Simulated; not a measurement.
A set of 12 reactions (hydrogen abstraction), with CCSD(T)/CBS values in kJ/mol:

```
                                              reaction      ΔE
       `[NH2][GeH2][Cl]` + H• → `[NH2][GeH][Cl]`• + H₂   -83.9
               `[OH][InH2]` + Cl• → `[OH][InH]`• + HCl  -138.0
  `[NH2][InH][OH]` + `[CH3]`• → `[NH2][In][OH]`• + CH₄  -158.9
           `[OH][InH][F]` + Cl• → `[OH][In][F]`• + HCl  -144.9
           `C[SiH](F)F` + `[OH]`• → `C[Si](F)F`• + H₂O   -98.9
`[OH][Ga]([Cl])[Cl]` + F• → `[O][Ga]([Cl])[Cl]`• + H–F   -59.9
      `O[Si](O)(O)Cl` + Cl• → `[O][Si](O)(O)Cl`• + HCl    95.7
           `C[SiH](S)Cl` + F• → `C[SiH]([S])Cl`• + H–F  -197.9
       `[OH][InH][F]` + `[OH]`• → `[OH][In][F]`• + H₂O  -223.9
             `CCOCC` + `[SiH3]`• → `[CH2]COCC`• + SiH₄    58.2
           `F[SiH2][GeH3]` + H• → `F[SiH][GeH3]`• + H₂   -56.1
        `[OH][InH2]` + `[SiH3]`• → `[OH][InH]`• + SiH₄   -94.3
```

Isolated molecules relaxed with PBE0-D4/def2-TZVP; ΔE leaves out vibrations. CCSD(T)/CBS is the MP2 limit (def2-TZVPP, def2-QZVPP) plus CCSD(T) − MP2 in def2-TZVPP, frozen cores. This one scheme is used for every species, atoms too. Functionals use def2-TZVPP. Open shells (•) are unrestricted, without spin–orbit coupling. Spin–orbit coupling would lower the free atoms: a little for Cl, F. def2 core potentials past Kr. Bonds to Ga, Ge, In are less sure, by a few kJ/mol each and by 10 to 20 or more in all where they break to atoms, as the def2 sets lack core-valence functions. Scalar relativity is left out up to krypton. Each species was taken in one conformer, which may not be the lowest.

Question: Give the mean, mean absolute and largest difference (level minus CCSD(T)/CBS, kJ/mol) for: r2SCAN-D4, PBE0-D4, ωB97M-V, B2PLYP, r2SCAN, PBE0, MP2/def2-TZVPP, SCS-MP2/def2-TZVPP, CCSD/def2-TZVPP, CCSD(T)/def2-TZVPP, HF/def2-QZVPP, SCS-MP2/def2-QZVPP, MP2/CBS(def2), CCSD/CBS(def2). (Estimate.)

Answer: Computed: 
```json
{"level": "r2SCAN-D4", "mean": "-9.0", "mean absolute": "9.9", "largest": "-26.2"}
{"level": "PBE0-D4", "mean": "-3.9", "mean absolute": "6.4", "largest": "-16.7"}
{"level": "ωB97M-V", "mean": "-0.8", "mean absolute": "5.6", "largest": "11.8"}
{"level": "B2PLYP", "mean": "-3.8", "mean absolute": "5.1", "largest": "-10.5"}
{"level": "r2SCAN", "mean": "-9.2", "mean absolute": "10.0", "largest": "-26.5"}
{"level": "PBE0", "mean": "-4.5", "mean absolute": "6.7", "largest": "-17.7"}
{"level": "MP2/def2-TZVPP", "mean": "0.4", "mean absolute": "10.0", "largest": "17.7"}
{"level": "SCS-MP2/def2-TZVPP", "mean": "4.9", "mean absolute": "5.3", "largest": "12.0"}
{"level": "CCSD/def2-TZVPP", "mean": "6.8", "mean absolute": "7.2", "largest": "17.1"}
{"level": "CCSD(T)/def2-TZVPP", "mean": "4.1", "mean absolute": "4.3", "largest": "9.9"}
{"level": "HF/def2-QZVPP", "mean": "32.3", "mean absolute": "39.9", "largest": "79.9"}
{"level": "SCS-MP2/def2-QZVPP", "mean": "2.5", "mean absolute": "4.6", "largest": "12.8"}
{"level": "MP2/CBS(def2)", "mean": "-3.6", "mean absolute": "13.0", "largest": "-26.3"}
{"level": "CCSD/CBS(def2)", "mean": "2.7", "mean absolute": "3.1", "largest": "7.2"}
```

The largest T1 diagnostic in the set is 0.021, for `[OH][In][F]`• (customary mark 0.045).

CCSD(T)/CBS is a level of theory with its own doubt, and the functionals carry their triple-zeta basis error, so these figures describe this set and don't rank the functionals.

Wall-clock times of runs on species here (2 to 15 atoms): PBE0-D4/def2-TZVPP single point (29 runs), 0.05 to 19 s each on 2 to 4 threads, plus one NVIDIA H100 GPU for one of the runs; B97M-V/def2-TZVPP single point (27 runs), 0.15 to 36 s each on 2 to 4 threads; CCSD(T)/def2-QZVPP single point (13 runs), 0.15 to 18 s each on 2 threads, plus one NVIDIA H100 GPU for 4 of the runs; CCSD(T)/def2-TZVPP single point (29 runs), 0.1 s to 3.9 min each on 2 to 4 threads, plus one NVIDIA H100 GPU for 6 of the runs; MP2/def2-QZVPP single point (16 runs), 4.4 to 45 s each on 2 to 4 threads, plus one NVIDIA H100 GPU for 2 of the runs; PBE0-D4/def2-TZVP vibrational analysis (27 runs), 0.15 s to 2.9 min each on 2 to 4 threads, plus one NVIDIA H100 GPU for one of the runs. They ran on various AMD EPYC and Intel Xeon processors (where recorded). Some hosts and some GPUs were shared with other jobs. The program was a development build.
